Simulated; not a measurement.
**InTe4, before and after**

This trial cell of InTe4 was written down by chemical analogy (R-3m, No. 166). Its size is a guess.

POSCAR.start

```
In Te
1.0
     2.15000    1.24130    9.73333
    -2.15000    1.24130    9.73333
     0.00000   -2.48261    9.73333
In Te
1 4
Direct
  0.00000 0.00000 0.00000
  0.39700 0.39700 0.39700
  0.79300 0.79300 0.79300
  0.60300 0.60300 0.60300
  0.20700 0.20700 0.20700
```

The calculation used DFT PBE, scalar-relativistic, plane waves, PAW. Cutoff 420 eV, Gaussian smearing, Γ-centred meshes. Cell and atoms relax first on a coarse mesh, the cell is then made exact in the group found at 0.06 to 0.08 Å, and last on a converged mesh; the steps can't lower the symmetry of their start. No spin polarisation.

POSCAR.end

```
In Te
1.0
     2.22322    1.28358    9.34729
    -2.22322    1.28358    9.34729
     0.00000   -2.56716    9.34729
In Te
1 4
Direct
  0.00000 0.00000 0.00000
  0.39548 0.39548 0.39548
  0.80209 0.80209 0.80209
  0.60452 0.60452 0.60452
  0.19791 0.19791 0.19791
```

The symmetry stays R-3m (No. 166). The volume per atom grows by 2.7 %, from 31.2 to 32.0 Å³. The shortest distance goes from 3.08 Å (Te–Te) to 3.10 Å (In–Te).

For InTe4, the volume per atom is 32.01 Å³. The density is 6.49 g/cm³ and the formation energy is −0.08 eV/atom. The gap on the 12×12×12 mesh of the 5-atom cell is 0 eV (a metal).

The zero of energy is the elements' standard structures at the same level; no fitted shifts are applied. A negative formation energy is needed for stability but isn't enough: competing phases decide.

The last run used Gaussian smearing of 0.10 eV. Spin–orbit coupling, which can matter for Te, is left out. An odd number of electrons in the primitive cell allows no gap without spin; a larger cell or a magnetic state could open one. The cell is a metal run without spin; a magnetic state may lie lower. The reference form of Te is held partly by dispersion forces, which this level lacks. Symmetry constrained the relaxation, so the result can be a saddle point.

Of two of the runs behind this (PBE cell relaxation; inputs of 5 atoms), the shorter took 33 s of wall time and the longer 7.9 min, on one thread of Intel Xeon at 2.7 GHz. Launch command: `dft run input.yaml --threads 1 --pin off --max-ram 2560MiB --backend cpu --events-out ev --progress --plain --runs-dir out`. The hosts were shared, so the times are rough. The program was a development build.
